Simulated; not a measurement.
The calculation used DFT PBE, scalar-relativistic, plane waves, PAW. Settings: cutoff 420 eV, Γ-centred meshes spaced at most about 0.3 Å⁻¹, and about 0.25 Å⁻¹ or finer for metals (2π included), Gaussian smearing. No spin polarisation.

Temperature and zero-point effects are left out.

Two forms of ZnTe2O3 were relaxed alike.

A.

Space group Cmmm (No. 65). a = 5.992 Å, b = 7.716 Å, c = 4.371 Å, α = 90.00°, β = 90.00°, γ = 90.00°
| atom | site | symmetry | x | y | z |
| --- | --- | --- | --- | --- | --- |
| Zn | 2b | mmm | 0.5000 | 0.0000 | 0.0000 |
| Te | 4f | ..2/m | 0.2500 | 0.2500 | 0.5000 |
| O | 4i | m2m | 0.5000 | 0.2329 | 0.0000 |
| O | 2d | mmm | 0.0000 | 0.0000 | 0.5000 |

B.

Space group P-3m1 (No. 164). a = 5.461 Å, b = 5.461 Å, c = 4.340 Å, α = 90.00°, β = 90.00°, γ = 120.00°
| atom | site | symmetry | x | y | z |
| --- | --- | --- | --- | --- | --- |
| Zn | 1b | -3m. | 0.0000 | 0.0000 | 0.5000 |
| Te | 2d | 3m. | 0.6667 | 0.3333 | 0.2771 |
| O | 3e | .2/m. | 0.5000 | 0.0000 | 0.0000 |

Question: Which form is favoured at zero pressure, and by what margin per atom?

Answer: B is lower, by 119 meV/atom. A has space group Cmmm (No. 65), 16.8 Å³/atom and no gap on its mesh; B has space group P-3m1 (No. 164), 18.7 Å³/atom and no gap. The shortest distance is 1.80 Å (Zn–O) in A and 1.98 Å (Te–O) in B. A holds Te–Te chains (shortest 3.00 Å); in B the shortest Te–Te distance is 3.70 Å. The lower one is the more open, so pressure narrows the difference. In A, around Zn lie 2 O at 1.80 Å; around Te lie 2 O at 2.44 Å, 4 O at 2.65 Å and 2 Te at 3.00 Å; O on a site of symmetry m2m is surrounded by 1 Zn at 1.80 Å, 4 Te at 2.65 Å and 4 O at 3.00–3.01 Å; 1 more site not described. In B, Zn is surrounded by 6 Te at 3.30 Å and 12 O at 3.49 Å; Te has 3 O at 1.98 Å and 3 Zn at 3.30 Å; O has 2 Te at 1.98 Å, 4 O at 2.73 Å and 4 Zn at 3.49 Å. Both come from invented guesses. The lowest form computed isn't among them: it has space group R-3m (No. 166), 14.9 Å³/atom and lies 23 meV/atom below the best shown.

These runs have no spin–orbit coupling, which can matter for Te. Cells relaxed within their symmetry can be saddle points. Some candidate types were left out of the draw beforehand, so a known form may be missing.
